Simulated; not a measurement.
Method: DFT PBE, scalar-relativistic, plane waves, PAW. All cells share a 420 eV cutoff and Γ-centred k meshes spaced at most about 0.3 Å⁻¹ (about 0.25 or finer for metals, 2π included). No spin polarisation.

All energies are static (0 K, no zero-point motion).

Problem. Order these relaxed structures of Zr₂BiN₂ by energy, lowest first, with the energy over the lowest of them.
A.

```
CELL_PARAMETERS angstrom
3.90714 0.00000 0.00000
0.00000 3.90714 0.00000
0.00000 0.00000 7.27612
ATOMIC_POSITIONS crystal
Zr 0.50000 0.00000 0.50000
Zr 0.00000 0.50000 0.50000
Bi 0.00000 0.00000 0.00000
N 0.00000 0.00000 0.66966
N 0.00000 0.00000 0.33034
```

B.

```
CELL_PARAMETERS angstrom
5.16000 0.00000 0.00000
0.00000 5.16000 0.00000
0.00000 0.00000 6.62280
ATOMIC_POSITIONS crystal
Zr 0.25585 0.50000 0.00000
Zr 0.74414 0.50000 0.00000
Zr 0.50000 0.25585 0.50000
Zr 0.50000 0.74414 0.50000
Bi 0.00000 0.00000 0.75000
Bi 0.00000 0.00000 0.25000
N 0.50000 0.12303 0.00000
N 0.50000 0.87697 0.00000
N 0.87697 0.50000 0.50000
N 0.12303 0.50000 0.50000
```

Solution. A (0 meV/atom), B (147 meV/atom). Forms: A P4/mmm; B P4_2/mmc. Counting N atoms around Bi and Zr (those within 1.25 times the shortest such distance or 1.15 times the sum of covalent radii; the shortest distance is added where it is long for a bond): A has Zr 4, Bi 2; B has Zr 2, Bi 8 from 3.1 Å. B holds N–N pairs (shortest 1.27 Å); in A the shortest N–N distance is 2.47 Å. Both come from invented guesses. The lowest form computed isn't among them: it has space group P4/mmm (No. 123), 17.6 Å³/atom and lies 299 meV/atom below the best shown.

Spin–orbit coupling, which can matter for Bi, is left out. A magnetic state wasn't ruled out in cells without spin, among them P4/mmm. Cells relaxed within their symmetry can be saddle points. Some types were kept out of the candidates beforehand, so the set may lack a known form.
